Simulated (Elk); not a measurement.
## Structural energies of virtual metals along a row

Elk 11.2.3 (with local patches), all-electron APW+lo under PBEsol, scalar-relativistic bands without spin–orbit coupling, R·Kmax = 7.5, k spacing 0.17 Å⁻¹, smearing 0.05 to 0.08 eV. Each row is a metal of one kind of atom with the nuclear charge Z (fractional values are virtual atoms), in bcc, fcc and hcp (c/a = 1.62) at the volume given, which was set and not relaxed, so trends mix Z with V. N(EF) comes from the interpolated density of states. Spin is left out. Energies are extrapolated to zero smearing and carry up to 10 meV/atom of mesh noise.

| Z | V (Å³/atom) | fcc − bcc (meV/atom) | hcp − bcc (meV/atom) | N(EF) bcc (states/eV) | sphere radius (bohr) |
| --- | --- | --- | --- | --- | --- |
| 11.16 | 36.46 | -4 | -5 | 0.55 | 2.60 |
| 12.72 | 17.19 | ? | -55 | 0.38 | 2.53 |
| 13.47 | 14.31 | ? | ? | 0.42 | 2.38 |
| 13.93 | 16.84 | 7 | -8 | 0.53 | 2.51 |

(1) Give the missing entry: row "13.47", column "fcc − bcc (meV/atom)".

(2) Fill in "hcp − bcc (meV/atom)" for the row "13.47".

(3) Fill in "fcc − bcc (meV/atom)" for the row "12.72".

## Answers

(1) -89.

(2) -69.

(3) -80.

Run times: 12 timed runs behind this needed 11 to 32 s of wall time each (median 13 s), on one thread of Arm Neoverse N1. Launch command: `OMP_NUM_THREADS=1 elk`. The hosts were shared with other jobs, which can slow a run.
